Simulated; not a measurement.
**ZrS2: ³³S NMR of the central transition**

Cell: a computed structure from the Materials Project (it need not be an observed phase), ions relaxed with PBE at fixed cell.

```xyz
3
Lattice="3.6914 0.0000 0.0000 -1.8457 3.1968 0.0000 0.0000 0.0000 6.0411" Properties=species:S:1:pos:R:3 pbc="T T T"
Zr    0.0000    0.0000    0.0000
S     1.8457    1.0656    4.5997
S     0.0000    2.1312    1.4414
```

Atoms are numbered from 1 in the order listed; like atoms form one site, named after its first atom.

Method: Kohn–Sham DFT, r2SCAN, plane waves and PAW, scalar-relativistic, 500 eV cutoff, Γ-centred 10×10×6 k-points, Fermi–Dirac smearing 0.01 eV.

³³S has I = 3/2 and Q = -69.40 mb (Pyykkö 2018); at 7.05 T its Larmor frequency is ν₀ = 23.1 MHz. Only the quadrupole interaction is simulated: positions count from each site's isotropic chemical shift, and J coupling is left out, as are shift anisotropy and dipolar coupling, which fast spinning averages.

Simulated pattern of one S site (fast magic-angle spinning, Gaussian broadening 0.008 kHz):

offset (kHz), height and a bar:
```
  -0.3721          0 
  -0.3612          1 
  -0.3502          4 #
  -0.3393          4 #
  -0.3283          4 #
  -0.3174          4 #
  -0.3064          5 #
  -0.2954          4 #
  -0.2845          5 #
  -0.2735          5 #
  -0.2626          5 ##
  -0.2516          5 ##
  -0.2406          5 ##
  -0.2297         23 #######
  -0.2187         76 #######################
  -0.2078         47 ##############
  -0.1968         38 ###########
  -0.1858         34 ##########
  -0.1749         32 #########
  -0.1639         31 #########
  -0.1530         30 #########
  -0.1420         30 #########
  -0.1311         30 #########
  -0.1201         31 #########
  -0.1091         33 ##########
  -0.0982         35 ###########
  -0.0872         39 ############
  -0.0763         46 ##############
  -0.0653         61 ##################
  -0.0543        100 ##############################
  -0.0434         13 ####
  -0.0324          0
```

(1) Which |C_Q| and η does the pattern imply?

Results:

(1) The pattern spans 0.307 kHz before broadening and its centre of gravity is at -0.143 kHz, which fixes P_Q; the places of the horns and steps fix η. That gives P_Q = 0.363 MHz, |C_Q| = 0.363 MHz and η = 0.00. The sign of C_Q can't be read from the pattern.

An axis of threefold or higher order runs through S, so V_zz lies along it and η is zero.

Without spin–orbit coupling (the program notes it for Zr) the gradients can shift by some per cent, and by up to a factor of two, as the program warns.

Hardware: 1 thread of Arm Neoverse V2 (aarch64; 8 cores open to the job, memory cap 3.0 GiB, no GPU), a shared host with a load of 0.5 a core. Wall time 14 s, CPU time 14 s, peak memory 0.53 GiB.
